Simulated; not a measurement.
# PPd2 (P1): convergence with smearing width

Aim: find how far smearing width must go before the results for PPd2 settle, at PBE+U. This setting moves, with any that are tied to it; all else stays.

Everything below comes from runs of the program. Logs are shortened: lines on timing, memory, paths and dates and some standing lists are left out, and cuts for length are marked.

### Step 1. The cell of the first run

The typed cell holds 3 atoms: a = 3.789 Å, b = 3.789 Å, c = 3.898 Å, α = 90.00°, β = 90.00°, γ = 120.00°.

The cell was built by a generator and needn't be a form met in nature.

The cell isn't the ideal one: atoms moved at random, drawn with an rms of 0.05 Å.

### Step 2. With smearing width 0.3 eV

Contents of input.yaml:

```yaml
crystal:
  lattice:
    - [3.78878139, 0.0, 0.0]
    - [-1.8943907, 3.28118093, 0.0]
    - [0.0, 0.0, 3.898271]
  atoms:
    - { symbol: P, position: [0.0048, 0.000473, 0.000454] }
    - { symbol: Pd, position: [0.320552, 0.650569, 0.00431] }
    - { symbol: Pd, position: [0.659283, 0.330381, 0.006655] }
hamiltonian:
  xc: pbe
  pseudopotentials: { kind: paw }
  hubbard: { sites: [{ species: Pd, l: d, u_eff: 6.0 }] }
kpoints:
  mp_grid: { grid: [6, 6, 5] }
scf:
  occupations: { method: gaussian, width: 0.3 }
output:
  forces: true
  stress: true
  eigenvalues: true
```

Potentials or basis: built-in PAW.

Run with:

```bash
$ dft run input.yaml --threads 2 --pin off --max-ram 5632MiB --backend cpu --events-out ev --progress --plain --runs-dir out
```

The log of the run:

```text
Warning: RAYON_NUM_THREADS=2 ignored (pool sized by the plan → 2); use --threads N
P: projections on atomic orbitals take those of the free atom [Ne] 3s2 3p3, of charge +0.00 (hamiltonian.pseudopotentials.projection_atoms); the dataset's partial waves leave at most 1.0e-7 of an orbital's norm unspanned inside its sphere
Pd: projections on atomic orbitals take those of the free atom [Ar 3d10] 4s2 4p6 4d10, of charge +0.00 (hamiltonian.pseudopotentials.projection_atoms); the dataset's partial waves leave at most 1.0e-5 of an orbital's norm unspanned inside its sphere
Engine: dft, aarch64-unknown-linux-gnu
Pseudopotentials: kind: paw
Pseudopotential: P, paw, valence charge 5, recommended cutoff 420 eV (normal), P.paw
Pseudopotential: Pd, paw, valence charge 18, recommended cutoff 420 eV (normal), Pd.paw
Functional definition: PBE
  parameter kappa = 0.804
  parameter beta = 0.06672455060314922
  exchange = pbe_x(kappa = kappa, mu = beta*pi^2/3)
  correlation = pbe_c(beta = beta)
Crystal: 3 atoms, lattice volume = 48.462 Å³
Basis set: ecut = 420 eV, 937 PW (Γ), exchange–correlation on 54×54×54 points (8 copies of the dense FFT grid, shifted against one another)
Bands: 25, of which v1, the nominal top of the filled ones, is band 21 counted from 1 (20 counted from 0)
Symmetry: 1 space group operations
Space group: P1 (ITA 1), of the structure as read, at distance tolerance 3.6e-5 Å
k-points: 92 of 180 (time reversal used)
Non-local potential: P, projectors of the file, l = 0: 2, l = 1: 2, l = 2: 2
Non-local potential: Pd, projectors of the file, l = 0: 2, l = 1: 2, l = 2: 2, l = 3: 1
PAW form: soft (Blöchl's): semilocal exchange-correlation on the pseudo side does not see the compensation charge
PAW one-centre angular grid: P, 110 points (default); XC on 64 Gauss nodes
PAW one-centre angular grid: Pd, 590 points (default); XC on 64 Gauss nodes
Initial density: superposition of atomic densities (chi_scale 0.1, normalization cell, long waves of neutral atoms under a Hubbard term (reshape's long-wave potential 0.00 eV rms, cloud 2.46 Å wide))
Initial wavefunctions: pseudopotential atomic-orbital guess
Functional: x = pbe(κ = 0.804, μ = 0.2195149727645171), c = pbe(β = 0.06672455060314922)
[... 13 lines left out ...]
Free energy (F): -14691.966970 eV
Harris-Foulkes:  -14691.966970 eV  (|F-HF|=6.88e-9)
Internal energy: -14691.911425 eV  (E = F + TS)
E sigma→0 (E₀):  -14691.939198 eV
Entropy (-TS):   -0.055544 eV (-18.515 meV/atom)
Fermi energy:    14.640896 eV
--- Per-component energies (eV) ---
  E_band       = -486.340168
  E_kinetic    = 1140.097311
  E_local      = -6042.489404  (includes V_loc(G=0)·N_el)
  E_nonlocal   = 475.195020
  E_hartree    = 2584.759567
  E_xc         = -409.701980
  E_vxc        = -498.620087  (∫ρ·V_xc dr)
  E_hubbard    = 2.850886  (on-site DFT+U / exact-exchange correction)
  E_vhub       = -51.247973  (the Hubbard potential's part of the band-sum identity)
  E_paw        = -8078.113859  (= ΣΔE_a)
  E_vpaw       = -678.794876  (= ΣTr[D̂ρ^β])
  E_aug_tail   = 0.000426  (compensation charges beyond the density's cutoff)
  E_ewald      = -4364.509392
  E_smearing   = -0.055544  (= −TS)
  E_closure    = -0.000000  (closes the sum)
  Σ components = -14691.966970   (vs F -14691.966970, Δ=0.00e0)
--- Forces (eV/Å), atoms counted from 1 ---
  atom   1  P     -1.12316539    -1.15188470    -0.04750141
  atom   2  Pd     0.22489568     2.88176080    -0.16005877
  atom   3  Pd     0.89829050    -1.72986036     0.20765320
  max |Σ_I F_I| component: 9.30e-5 eV/Å
--- Stress (GPa, compression-positive) ---
      153.123103      -0.504645       0.085077
       -0.504645     140.716776       0.006404
        0.085077       0.006404       0.487330
  P = ⅓ Tr σ = 98.1091 GPa (981.091 kbar)
--- Band table (eV; the first three rows and the last of 92) ---
  k-point 0: bands = ["-69.5777", "-69.0995", "-36.3009", "-36.1118", "-34.9470", "-34.9245", "-34.7788", "-34.5579", "0.6487", "5.5403", "5.5551", "7.8271", "7.9603", "8.1462", "8.5129", "8.5774", "10.5721", "10.9450", "11.2846", "12.6502", "17.8994", "20.8786", "20.9708", "21.6391", "21.7570"]
  k-point 1: bands = ["-69.5836", "-69.0989", "-36.3007", "-36.1116", "-34.9469", "-34.9258", "-34.7787", "-34.5586", "0.6083", "5.5563", "5.5715", "7.7691", "8.0865", "8.3278", "8.5737", "8.5901", "10.5160", "10.8903", "11.4161", "11.9994", "18.2447", "20.9727", "21.0604", "21.8745", "21.9867"]
  k-point 2: bands = ["-69.5936", "-69.0981", "-36.3004", "-36.1114", "-34.9468", "-34.9274", "-34.7786", "-34.5596", "0.5549", "5.5827", "5.5984", "7.6794", "7.9962", "8.4857", "8.5911", "9.4080", "10.4113", "10.6952", "10.8672", "11.6455", "19.2197", "21.0382", "21.1529", "21.3008", "22.2866"]
  k-point 91: bands = ["-69.4093", "-69.2818", "-36.2833", "-35.9328", "-35.1180", "-34.8012", "-34.7358", "-34.7029", "1.4371", "5.1722", "5.9679", "6.6136", "7.0786", "7.1686", "9.6503", "11.0562", "11.4341", "11.5143", "11.7186", "12.8395", "13.7481", "14.9213", "18.1576", "21.6749", "22.8120"]
Occupation matrices written to <dir>
```

It took 6.4 s on 2 threads of Arm Neoverse V2, shared host; peak memory 0.43 GiB.

What came out:

```
Free energy            : -14691.9670 eV
Pressure               : 98.1 GPa
Largest force          : 2.895 eV/Å
Band gap on the k mesh : none (metal or under the smearing width)
```

### Step 3. With smearing width 0.2 eV

Changes to input.yaml since step 2:

```diff
@@ -16,3 +16,3 @@
 scf:
-  occupations: { method: gaussian, width: 0.3 }
+  occupations: { method: gaussian, width: 0.2 }
 output:
```

Potentials or basis: built-in PAW.

Run with:

```bash
$ dft run input.yaml --threads 2 --pin off --max-ram 5632MiB --backend cpu --events-out ev --progress --plain --runs-dir out
```

It took 6.5 s on 2 threads of Arm Neoverse V2, shared host; peak memory 0.43 GiB.

What came out:

| Item | Value |
| --- | --- |
| Free energy | -14691.9512 eV |
| Pressure | 98.1 GPa |
| Largest force | 2.883 eV/Å |
| Band gap on the k mesh | none (metal or under the smearing width) |

### Step 4. With smearing width 0.15 eV

Changes to input.yaml since step 3:

```diff
@@ -16,3 +16,3 @@
 scf:
-  occupations: { method: gaussian, width: 0.2 }
+  occupations: { method: gaussian, width: 0.15 }
 output:
```

Run with:

```bash
$ dft run input.yaml --threads 2 --pin off --max-ram 5632MiB --backend cpu --events-out ev --progress --plain --runs-dir out
```

Wall time 6.4 s (2 threads of Arm Neoverse V2, shared host); peak memory 0.43 GiB.

What came out:

- Free energy: -14691.9455 eV
- Pressure: 98.1 GPa
- Largest force: 2.869 eV/Å
- Band gap on the k mesh: none (metal or under the smearing width)

### Step 5. With smearing width 0.1 eV

Changes to input.yaml since step 4:

```diff
@@ -16,3 +16,3 @@
 scf:
-  occupations: { method: gaussian, width: 0.15 }
+  occupations: { method: gaussian, width: 0.1 }
 output:
```

Run with:

```bash
$ dft run input.yaml --threads 2 --pin off --max-ram 5632MiB --backend cpu --events-out ev --progress --plain --runs-dir out
```

Run time: 6.7 s. Hardware: 2 threads of Arm Neoverse V2, shared host; peak memory 0.43 GiB.

What came out:

| Quantity | Value |
| --- | --- |
| Free energy | -14691.9414 eV |
| Pressure | 98.1 GPa |
| Largest force | 2.852 eV/Å |
| Band gap on the k mesh | none (metal or under the smearing width) |

### Step 6. With smearing width 0.05 eV

Changes to input.yaml since step 5:

```diff
@@ -16,3 +16,3 @@
 scf:
-  occupations: { method: gaussian, width: 0.1 }
+  occupations: { method: gaussian, width: 0.05 }
 output:
```

Potentials or basis: built-in PAW.

Run with:

```bash
$ dft run input.yaml --threads 2 --pin off --max-ram 5632MiB --backend cpu --events-out ev --progress --plain --runs-dir out
```

It took 6.8 s on 2 threads of Arm Neoverse V2, shared host; peak memory 0.43 GiB.

Results (log left out):

```yaml
Free_energy: -14691.9388 eV
Pressure: 98.1 GPa
Largest_force: 2.842 eV/Å
Band_gap_on_the_k_mesh: none (metal or under the smearing width)
```

### Step 7. With smearing width 0.025 eV

Changes to input.yaml since step 6:

```diff
@@ -16,3 +16,3 @@
 scf:
-  occupations: { method: gaussian, width: 0.05 }
+  occupations: { method: gaussian, width: 0.025 }
 output:
```

Run with:

```bash
$ dft run input.yaml --threads 2 --pin off --max-ram 5632MiB --backend cpu --events-out ev --progress --plain --runs-dir out
```

It took 7.1 s on 2 threads of Arm Neoverse V2, shared host; peak memory 0.43 GiB.

Results (log left out):

| Item | Value |
| --- | --- |
| Free energy | -14691.9379 eV |
| Pressure | 98.2 GPa |
| Largest force | 2.840 eV/Å |
| Band gap on the k mesh | none (metal or under the smearing width) |

### Step 8. With smearing width 0.01 eV

Changes to input.yaml since step 7:

```diff
@@ -16,3 +16,3 @@
 scf:
-  occupations: { method: gaussian, width: 0.025 }
+  occupations: { method: gaussian, width: 0.01 }
 output:
```

Run with:

```bash
$ dft run input.yaml --threads 2 --pin off --max-ram 5632MiB --backend cpu --events-out ev --progress --plain --runs-dir out
```

Run time: 8.1 s. Hardware: 2 threads of Arm Neoverse V2, shared host; peak memory 0.43 GiB.

The run converged. Its results:

- Free energy: -14691.9375 eV
- Pressure: 98.2 GPa
- Largest force: 2.835 eV/Å
- Band gap on the k mesh: none (metal or under the smearing width)

### Step 9. With smearing width 0.005 eV

Changes to input.yaml since step 8:

```diff
@@ -16,3 +16,3 @@
 scf:
-  occupations: { method: gaussian, width: 0.01 }
+  occupations: { method: gaussian, width: 0.005 }
 output:
```

Potentials or basis: built-in PAW.

Run with:

```bash
$ dft run input.yaml --threads 2 --pin off --max-ram 5632MiB --backend cpu --events-out ev --progress --plain --runs-dir out
```

Wall time 8.4 s (2 threads of Arm Neoverse V2, shared host); peak memory 0.43 GiB.

The run converged. Its results:

* Free energy: -14691.9374 eV
* Pressure: 98.2 GPa
* Largest force: 2.831 eV/Å
* Band gap on the k mesh: none (metal or under the smearing width)

### Step 10. Summary

```
smearing width  energy less the tightest run, at zero smearing (meV/atom)  pressure (GPa)  largest force (eV/Å)  SCF cycles  CPU time (s)  peak memory (GiB)
        0.3 eV                                                      -0.61           98.11                 2.895           9            13               0.43
        0.2 eV                                                      -0.27           98.07                 2.883           9            13               0.43
       0.15 eV                                                      -0.27           98.06                 2.869           9            13               0.43
        0.1 eV                                                      -0.27           98.09                 2.852           9            13               0.43
       0.05 eV                                                      -0.14           98.14                 2.842          10            13               0.43
      0.025 eV                                                      -0.06           98.18                 2.840          11            14               0.43
       0.01 eV                                                      -0.02           98.20                 2.835          14            16               0.43
      0.005 eV                                                       0.00           98.21                 2.831          16            17               0.43
```

Against the tightest run, the energy stays within 1 meV/atom from 0.3 eV on; the pressure stays within 0.1 GPa from 0.05 eV on; the largest force stays within 0.005 eV/Å from 0.01 eV on. Narrower smearing needs a denser k mesh, so at a fixed mesh the narrowest width isn't the most accurate. The tightest run that finished is the yardstick and may itself not be fully converged.

Caveats: U without spin polarisation on a metal has little footing; the U is typed as a test and isn't derived for this compound.
